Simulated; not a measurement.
**17O NMR of the central transition in Si₂N₂O**

Cell: a diffraction structure from the COD, its atoms then relaxed with PBE in this cell.

Space group Cmc2_1 (No. 36); a = 8.8690, b = 5.4930, c = 4.8490 Å.

```
site  Wyckoff  site symmetry       x       y       z
  Si       8b              1  0.1757  0.8472  0.7238
   N       8b              1  0.2141  0.8746  0.3766
   O       4a            m..  0.5000  0.2755  0.7833
```

One atom of each set is listed; the run and its k-mesh use a cell of 10 atoms with edges of 5.22, 5.22, 4.85 Å.

Computed with an electronic-structure code: DFT, PBEsol, plane waves and PAW, scalar-relativistic, 420 eV cutoff, Γ-centred 7×7×6 k-points, Fermi–Dirac smearing 0.02 eV.

17O has I = 5/2 and Q = -25.58 mb (Pyykkö 2018); at 35.2 T its Larmor frequency is ν₀ = 203.3 MHz. Only the quadrupole interaction is simulated: positions count from each site's isotropic chemical shift, and J coupling is left out, as are shift anisotropy and dipolar coupling, which fast spinning averages.

Problem. Give C_Q, η, the quadrupolar product P_Q = |C_Q|(1 + η²/3)^½, the second-order isotropic shift and the breadth of the pattern (fast magic-angle spinning) for each O site.

Solution. 

```
site                 first shell  C_Q (MHz)     η  P_Q (MHz)  δ_QIS (ppm)  breadth (kHz)
   O  2 Si at 1.63 Å, angle 145°      -5.34  0.09       5.34        -4.15           1.86
```

δ_QIS = −(ν_Q²/30ν₀²)[I(I+1) − 3/4](1 + η²/3) × 10⁶ ppm with ν_Q = 3|C_Q|/[2I(2I−1)]; it falls as 1/B₀² in ppm, and the breadth as 1/B₀ in kHz.

At O V_zz runs parallel to the line that joins its two neighbours (within 1°).

Run time: the run behind this (10 atoms in its input) took 7.2 s of wall time on 4 threads of Intel Xeon Platinum 8488C (Sapphire Rapids), with a peak memory of 0.58 GiB. Launch command: `dft run input.yaml --threads 4 --pin off --max-ram 8192MiB --backend cpu --events-out ev --progress --plain --runs-dir out`. The host was shared, so the time is rough. The program was a development build.
